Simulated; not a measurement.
## Structure relaxation of YCl

The calculation used DFT PBE, scalar-relativistic, plane waves, PAW. Cutoff 420 eV, Γ-centred k mesh, Gaussian smearing, no spin polarisation in the final step.

The start puts YCl on the CrB structure type (Cmcm, No. 63), with Y in place of Cr, Cl in place of B, at a guessed volume.

```yaml
crystal:
  lattice:
    - [2.19575, -5.79352, 0.00000]
    - [2.19575, 5.79352, 0.00000]
    - [0.00000, 0.00000, 4.36183]
  atoms:
    - { symbol: Y, position: [0.85400, 0.14600, 0.75000] }
    - { symbol: Y, position: [0.14600, 0.85400, 0.25000] }
    - { symbol: Cl, position: [0.55000, 0.45000, 0.75000] }
    - { symbol: Cl, position: [0.45000, 0.55000, 0.25000] }
```

Cell and atoms relax at zero pressure; the relaxation can't lower the symmetry of the start. After a coarse first stage the cell is made exact in the group found at 0.06 Å.

Formation energies are uncorrected and refer to the elements' standard structures at the same level (Cl₂ as a molecule).

Question: Which crystal results?

Answer: It keeps Cmcm (No. 63), but not the shape of the type it started on. Conventional cell: a = 3.616 Å, b = 18.787 Å, c = 3.618 Å. Y is coordinated by 4 Cl at 2.90 Å; Cl has 4 Y at 2.90 Å.

Space group Cmcm (No. 63). a = 3.616 Å, b = 18.787 Å, c = 3.618 Å, α = 90.00°, β = 90.00°, γ = 90.00°
```tsv
atom	site	symmetry	x	y	z
Y	4c	m2m	0.5000	0.6826	0.7500
Cl	4c	m2m	0.5000	0.8902	0.7500
```

Question: What are its volume, energy, density and gap?

Answer: The volume per atom is 30.7 Å³. The density is 3.4 g/cm³. The energy over the elements is -1.44 eV/atom. The gap on the 14×14×14 mesh is 0 eV (a metal).

The final run used a 14×14×14 mesh on its 4-atom cell and 0.10 eV smearing. The k mesh leaves about 4 meV/atom of noise in metals. No dispersion correction is applied, so the spacing between layers, chains or molecules is poorly fixed, and with it the volume and density. A structure relaxed within its symmetry needn't be a true minimum. The steps took roughly 13 core-minutes in all.